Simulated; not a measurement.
Level of theory: DFT PBE, scalar-relativistic, plane waves, PAW. All cells share a 420 eV cutoff and Γ-centred k meshes spaced at most about 0.3 Å⁻¹ (about 0.25 or finer for metals, 2π included). No spin polarisation in the final relaxations.

Temperature and zero-point effects are left out. All come from trial cells, and lower structures may exist.

Question: Which of these relaxed structures of IrRu5 is the lowest in energy?
A.

```cif
data_structure
_symmetry_space_group_name_H-M 'P-6m2'
_symmetry_Int_Tables_number 187
_cell_length_a 2.7261
_cell_length_b 2.7261
_cell_length_c 12.9440
_cell_angle_alpha 90.000
_cell_angle_beta 90.000
_cell_angle_gamma 120.000
_cell_volume 83.31
loop_
_atom_site_label
_atom_site_type_symbol
_atom_site_symmetry_multiplicity
_atom_site_Wyckoff_symbol
_atom_site_fract_x
_atom_site_fract_y
_atom_site_fract_z
_atom_site_occupancy
Ru1 Ru 2 h 0.33333 0.66667 0.83003 1
Ru2 Ru 1 d 0.33333 0.66667 0.50000 1
Ru3 Ru 2 i 0.66667 0.33333 0.33383 1
Ir1 Ir 1 e 0.66667 0.33333 0.00000 1
```

B.

```cif
data_structure
_symmetry_space_group_name_H-M 'Pmmm'
_symmetry_Int_Tables_number 47
_cell_length_a 2.6986
_cell_length_b 3.8220
_cell_length_c 8.1020
_cell_angle_alpha 90.000
_cell_angle_beta 90.000
_cell_angle_gamma 90.000
_cell_volume 83.56
loop_
_atom_site_label
_atom_site_type_symbol
_atom_site_symmetry_multiplicity
_atom_site_Wyckoff_symbol
_atom_site_fract_x
_atom_site_fract_y
_atom_site_fract_z
_atom_site_occupancy
Ru1 Ru 2 t 0.50000 0.50000 0.16932 1
Ru2 Ru 2 q 0.00000 0.00000 0.33483 1
Ru3 Ru 1 h 0.50000 0.50000 0.50000 1
Ir1 Ir 1 a 0.00000 0.00000 0.00000 1
```

Answer: A. It has Ru and Ir ordered on hcp sites, space group P-6m2 (No. 187); the next, B, with Ru and Ir ordered on fcc sites, space group Pmmm (No. 47), lies 76 meV/atom higher. Counting all near atoms (those within 1.25 times the shortest distance at each site), the lowest and the next both have Ru 12, Ir 12.

Spin–orbit coupling, which can matter for Ir, is left out. Cells relaxed within their symmetry can be saddle points. Some candidate types were left out of the draw beforehand, so a known form may be missing.

Time and hardware: of two of the runs behind this (PBE cell relaxation; inputs of 6 atoms), the shorter took 10 min of wall time and the longer 11 min, on one thread of Intel Xeon at 2.5 GHz (Skylake/Cascade Lake). Launch command: `dft run input.yaml --threads 1 --pin off --max-ram 2560MiB --backend cpu --events-out ev --progress --plain --runs-dir out`. The hosts were shared with other jobs. The program was a development build.
